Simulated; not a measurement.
# Hf2S: relaxation step by step

Recipe of this trial structure of Hf2S: random cell by space group and Wyckoff sites (P4/mmm, No. 123). The dimensions are guesses.

```xyz
3
Lattice="4.8853 0.0000 0.0000 0.0000 4.8853 0.0000 0.0000 0.0000 5.2962" Properties=species:S:1:pos:R:3 pbc="T T T"
Hf    0.0000    2.4427    0.0000
Hf    2.4427    0.0000    0.0000
S     0.0000    0.0000    0.0000
```

Theory: DFT PBE, scalar-relativistic, plane waves, PAW. Cutoff 420 eV, Gaussian smearing, Γ-centred meshes. Cell and atoms relax first on a coarse mesh and then on a finer one. In between, the cell is made exact in the group found at 0.06 Å. In metals the finer mesh still leaves noise of several meV/atom or more. The steps can't lower the symmetry of their start. No spin polarisation.

Steps on the 4×4×4 mesh (3 atoms, 12 steps). The free energy counts from the last step; some steps are skipped; the plane-wave basis is renewed at times, which shifts energy and pressure.

| step | ΔF (meV/atom) | V (Å³/atom) | P (GPa) |
| --- | --- | --- | --- |
| 1 | 802.5 | 42.13 | -3.73 |
| 2 | 733.5 | 38.34 | -1.13 |
| 3 | 674.1 | 36.11 | -0.80 |
| 5 | 496.0 | 32.26 | -1.09 |
| 6 | 372.8 | 30.43 | -1.37 |
| 7 | 234.0 | 28.63 | -1.63 |
| 8 | 94.0 | 26.82 | -1.22 |
| 10 | 0.7 | 24.83 | -0.03 |
| 11 | -0.6 | 24.95 | 0.00 |
| 12 | 0.0 | 24.95 | -0.02 |

The relaxed structure, after a last relaxation on the converged mesh:

```
CELL_PARAMETERS angstrom
4.84666 0.00000 0.00000
0.00000 4.84666 0.00000
0.00000 0.00000 3.13063
ATOMIC_POSITIONS crystal
Hf 0.00000 0.50000 0.00000
Hf 0.50000 0.00000 0.00000
S 0.00000 0.00000 0.00000
```

The symmetry stays P4/mmm (No. 123). The volume per atom shrinks by 41.8 %, from 42.1 to 24.5 Å³. The shortest distance goes from 2.44 Å (Hf–S) to 2.42 Å (Hf–S). The ratio c/a of the conventional cell changes by a factor of 0.60. The energy falls by about 0.86 eV/atom (the start's value is from the coarse mesh). Hf is surrounded by 2 S at 2.42 Å, 2 Hf at 3.13 Å and 4 Hf at 3.43 Å; S is surrounded by 4 Hf at 2.42 Å.

- Volume per atom: 24.51 Å³
- Density: 8.78 g/cm³
- Energy over the elements: +0.04 eV/atom
- Gap on the 10×10×14 mesh of the 3-atom cell: 0 eV (a metal)

Formation energies are uncorrected and refer to the elements' standard structures at the same level.

The last run used Gaussian smearing of 0.10 eV. Spin–orbit coupling, which can matter for Hf, is left out. The reference form of S is held partly by dispersion forces, which this level lacks. Symmetry constrained the relaxation, so the result can be a saddle point. In all, the 4 runs took 2.4 min on 1 thread of Intel(R) Xeon(R) Platinum 8488C (Sapphire Rapids) (shared host). Another cell of Hf2S relaxed alike, in I4/mcm, lies 0.91 eV/atom lower, so this cell isn't the stable form at this level.
